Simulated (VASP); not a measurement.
Runs of VASP 6.6.1 on NiCl2. It takes space group Fm-3m (No. 225, cubic). The conventional cell has a = 5.992 Å, b = 5.992 Å, c = 5.992 Å, α = 90.00°, β = 90.00°, γ = 90.00°. Ni (site symmetry m-3m) has 8 Cl at 2.59 Å as nearest neighbours. Cl (site symmetry -43m) is surrounded by 4 Ni at 2.59 Å. The cell comes from a database or a generator and needn't be the stable form of this composition.

```csv
level,spin,U,gap on the mesh (eV),pressure (GPa),moment (μB)
PBE+U,"collinear, random start",Ni d U = 2 eV,none,3.9,2.00
PBE+U,off,Ni d U = 2 eV,none,2.0,-
r2SCAN+U,"collinear, random start",Ni d U = 5 eV,none,3.0,2.00
PBE+U,"collinear, ferromagnetic start",Ni d U = 2 eV,none,3.9,2.00
PBE+U,"collinear, random start",Ni d U = 4 eV,none,(a),2.00
```

Alike in all rows: task single point; potentials or basis VASP PAW PBE potentials, release 64 (Ni, Cl); cell as given; k mesh 6 × 6 × 6; cutoff (eV) 520; smearing gaussian 0.05 eV.

Question: Estimate the missing entries.

Answer: (a) 4.0.

Caveats: a cell with one magnetic atom can't hold antiferromagnetic order, which such compounds often take (some runs); U without spin polarisation on a metal has little footing (some runs); the PAW data sets were made with another functional, which shifts forces and pressure a little (some runs).

A k mesh can miss the band edges.

A gap of «none» marks a metal or a gap under the smearing width.

Not every run made on this cell is shown here.

Wall time of the runs with 3 atoms in the input: PBE+U single point (4 runs), 9.4 to 23 s each on one MPI rank of Intel Xeon 6975P-C (Granite Rapids); r2SCAN+U single point, 1.9 min on one MPI rank of Intel Xeon Platinum 8559C (Emerald Rapids). Launch command: `mpirun -np 1 vasp_std > vasp.out`. The times give a sense of scale, and aren't a controlled comparison. The hosts were shared with other jobs, which can slow a run.
